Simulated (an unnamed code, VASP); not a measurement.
# PtS: VASP beside the unnamed code

```
CELL_PARAMETERS angstrom
0.00000 2.89541 2.89541
2.89541 0.00000 2.89541
2.89541 2.89541 0.00000
ATOMIC_POSITIONS crystal
Pt 0.00000 0.00000 0.00000
S 0.25000 0.25000 0.25000
```

The cell comes from a database or a generator and needn't be the stable form of this composition.

Alike in both runs: task single point; functional r2SCAN; k mesh 6 × 6 × 6; occupations gaussian, width 0.05 eV; collinear spin, ferromagnetic start.

```csv
,VASP,unnamed code
version,VASP 6.6.1,unnamed code
potentials or method,"VASP PAW PBE potentials, release 64 (Pt, S)",unnamed-code PAW
plane-wave cutoff (eV),520,500
valence electrons in the cell,16,24
```

|  | VASP | unnamed code | unnamed code less VASP |
| --- | --- | --- | --- |
| gap on the k mesh at the Fermi level (eV) | none | none | - |
| pressure (GPa) | -16.3 | -16.2 | +0.10 |
| net moment per atom (μB) | 0.00 | 0.00 | 0.000 |

A gap of «none» marks a metal or a gap that the smearing closes. The two sets of potentials don't hold the same shells in valence.

Caveats: so large a pressure means that the cell lies far from this level's equilibrium, or that cutoff or potentials fall short; the potentials were made for another functional, which shifts forces and pressure (VASP); the magnetic or orbital state may not be the lowest (unnamed code); the PAW data sets come from PBE, with cores solved anew for the run's functional, which leaves a small shift of forces and pressure (unnamed code); the starting moments weren't kept (unnamed code). The runs have no spin-orbit coupling, so splittings on Pt are missing.

Cost of the runs:

|  | VASP | unnamed code |
| --- | --- | --- |
| wall time | not given | 7.2 s |
| run on | 1 core | 2 threads |
| processor | Intel Xeon Platinum 8559C (Emerald Rapids) | Arm Neoverse V1 |
| launch command | `mpirun -np 1 vasp_std > vasp.out` | `dft run input.yaml --threads 2 --pin off --max-ram 5632MiB --backend cpu --events-out ev --progress --plain --runs-dir out` |

Each time is that of a single run on a shared host, so it is rough. A time includes anything else that the run computed. The unnamed code was a development build.
